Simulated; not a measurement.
**Polymorphs of Ta₂NbO₄**

Method: DFT PBE, scalar-relativistic, plane waves, PAW. Settings: cutoff 420 eV, Γ-centred meshes spaced at most about 0.3 Å⁻¹, and about 0.25 Å⁻¹ or finer for metals (2π included), Gaussian smearing. No spin polarisation.

Formation energies are uncorrected and refer to the elements' standard structures at the same level (O₂ as a molecule).

All energies are static (0 K, no zero-point motion). The comparison covers the computed candidates alone. For metals, differences of a few meV/atom aren't resolved. No dispersion correction is applied, so the spacing and binding between layers, chains or molecules are poorly described (P-3m1), and this can change margins and order among such cells. These runs have no spin–orbit coupling, which can matter for Ta. In Amm2 at 16.0 Å³/atom, P2/m, Amm2 at 13.8 Å³/atom, P-3m1, Cm an odd number of electrons in the primitive cell allows no gap without spin; a larger cell or a magnetic state could open one. A magnetic state wasn't ruled out in cells without spin, among them Amm2 at 16.0 Å³/atom, P2/m, Amm2 at 13.8 Å³/atom, P-3m1, Cm.

Invented guesses were relaxed alike, and ends that match in structure were merged. ΔE counts from the first row. Coordination counts O atoms around Nb and Ta (those within 1.25 times the shortest such distance or 1.15 times the sum of covalent radii; a plus sign parts nearer from farther groups).

| # | reached from | type and space group | atoms | Å³/atom | coordination | ΔE (meV/atom) | gap on mesh (eV) |
| --- | --- | --- | --- | --- | --- | --- | --- |
| 1 | random cell | Amm2 (No. 38) | 7 | 16.0 | Ta 4, Nb 4 | 0 | 0.00 |
| 2 | LiNi2O4 type (P2/m) | P2/m (No. 10) | 7 | 11.6 | Ta 6, Nb 6 | 34 | 0.00 |
| 3 | random cell | Amm2 (No. 38) | 7 | 13.8 | Ta 4, Nb 4+4 | 37 | 0.00 |
| 4 | a cell proposed by chemical analogy | P-3m1 (No. 164) | 7 | 12.6 | Ta 6, Nb 6 | 40 | 0.00 |
| 5 | MgIn2Te4 type (Cm) | Cm (No. 8) | 7 | 14.4 | Ta 4, Nb 4 | 81 | 0.00 |

The lowest: Space group Amm2 (No. 38), orthorhombic, a = 5.133 Å, b = 7.436 Å, c = 5.881 Å. Around Ta lie 4 O at 2.04–2.05 Å, 1 Ta at 2.68 Å, 2 Ta at 3.12 Å and 2 Nb at 3.14 Å; Nb is surrounded by 4 O at 2.02 Å and 4 Ta at 3.14 Å; around O lie 1 Nb at 2.02 Å and 2 Ta at 2.04–2.05 Å. Its energy over the elements is −1.93 eV/atom. A negative formation energy is needed for stability but isn't enough: competing phases decide. An observed structure of this formula, if there is one, may be missing.

```cif
data_structure
_symmetry_space_group_name_H-M 'P 1'
_symmetry_Int_Tables_number 1
_cell_length_a 5.1335
_cell_length_b 4.7403
_cell_length_c 4.7403
_cell_angle_alpha 103.326
_cell_angle_beta 90.000
_cell_angle_gamma 90.000
_cell_volume 112.25
loop_
_atom_site_label
_atom_site_type_symbol
_atom_site_fract_x
_atom_site_fract_y
_atom_site_fract_z
_atom_site_occupancy
Ta1 Ta 0.50000 0.49735 0.13649 1
Ta2 Ta 0.50000 0.13649 0.49735 1
Nb1 Nb 0.00000 0.52126 0.52126 1
O1 O 0.74691 0.38569 0.78763 1
O2 O 0.25309 0.78763 0.38569 1
O3 O 0.74691 0.78763 0.38569 1
O4 O 0.25309 0.38569 0.78763 1
```

The second: Space group P2/m (No. 10), monoclinic, a = 5.083 Å, b = 2.807 Å, c = 5.780 Å, β = 101.0°. Around Ta on its first site lie 6 O at 2.23–2.24 Å, 2 Ta at 2.81 Å and 4 Nb at 2.90 Å; Ta on its second site has 2 O at 2.01 Å, 4 O at 2.17 Å, 2 Ta at 2.81 Å, 4 Ta at 3.21 Å, 4 O at 3.45 Å and 2 Nb at 3.46 Å; Nb has 6 O at 2.19–2.29 Å, 2 Nb at 2.81 Å, 4 Ta at 2.90 Å and 2 Ta at 3.46 Å; around O on its first site lie 3 Ta at 2.17–2.24 Å and 2 Nb at 2.29 Å; 1 more site not described. Counting O atoms around Nb and Ta, the first has Ta 4, Nb 4 and the second has Ta 6, Nb 6. Cells relaxed within their symmetry can be saddle points.

```cif
data_structure
_symmetry_space_group_name_H-M 'P2/m'
_symmetry_Int_Tables_number 10
_cell_length_a 5.0831
_cell_length_b 2.8065
_cell_length_c 5.7797
_cell_angle_alpha 90.000
_cell_angle_beta 101.035
_cell_angle_gamma 90.000
_cell_volume 80.93
loop_
_atom_site_label
_atom_site_type_symbol
_atom_site_symmetry_multiplicity
_atom_site_Wyckoff_symbol
_atom_site_fract_x
_atom_site_fract_y
_atom_site_fract_z
_atom_site_occupancy
Ta1 Ta 1 d 0.50000 0.00000 0.00000 1
Ta2 Ta 1 h 0.50000 0.50000 0.50000 1
Nb1 Nb 1 b 0.00000 0.50000 0.00000 1
O1 O 2 m 0.75692 0.00000 0.72564 1
O2 O 2 n 0.73713 0.50000 0.25840 1
```

Some candidate types were left out of the draw beforehand, so a known form may be missing.
